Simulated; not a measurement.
## Structure optimisation: palladium, hcp

These are results of DFT, LDA (PW92), plane waves (420 eV) with PAW, scalar-relativistic, not measurements. (PAW data from PBE, frozen cores regenerated.)

k-point mesh 13×13×7, Fermi-Dirac smearing 0.05 eV, starting moments 0.50 ×2 μB. Cell and atoms relax.

Starting structure:

```yaml
crystal:
  lattice:
    - [2.7505001182, 0.0, 0.0]
    - [-1.3752500591, 2.3820029755, 0.0]
    - [0.0, 0.0, 4.4915666931]
  atoms:
    - { symbol: Pd, position: [0.3333333333, 0.6666666667, 0.25], spin: 0.5 }
    - { symbol: Pd, position: [0.6666666667, 0.3333333333, 0.75], spin: 0.5 }
hamiltonian:
  xc: lda
  pseudopotentials:
    kind: paw
    paw:
      Pd: "pseudopotentials/Pd.paw"
basis:
  ecutwfc: 420
  fft_grid_basis: typed
kpoints:
  mp_grid: { grid: [13, 13, 7], shift: [0, 0, 0] }
magnetization:
  spin_polarized: true
scf:
  occupations: { method: fermi_dirac, width: 0.05 }
relax:
  max_steps: 60
  f_tol: 0.01
  cell: {}
```

Q: What cell does the relaxation end in?

A: P6_3/mmc with a = 2.690 Å, c = 4.534 Å (c/a = 1.685); 14.21 Å³ per atom against 14.71 at the start (-3.4 %).

Q: How much energy does the relaxation gain?

A: 15.7 meV per atom.

Path of the relaxation (the plane waves are chosen anew near the end, which can shift the energy a little):

```
step  E − E(final) (meV/atom)  V (Å³/atom)  P (GPa)  max force (eV/Å)
   0                    15.74       14.714    -7.00             0.000
   1                     9.80       13.787     7.30             0.000
   2                     0.65       14.220    -0.18             0.000
   3                     0.09       14.208     0.01             0.000
   4                    -0.10       14.210    -0.01             0.000
   5                     0.00       14.210     0.00             0.000
```

Q: Which magnetic state does it end in?

A: non-magnetic.

Run time: the run behind this (2 atoms in its input) took 11 s of wall time on 2 threads (processor not recorded). The program was a development build.
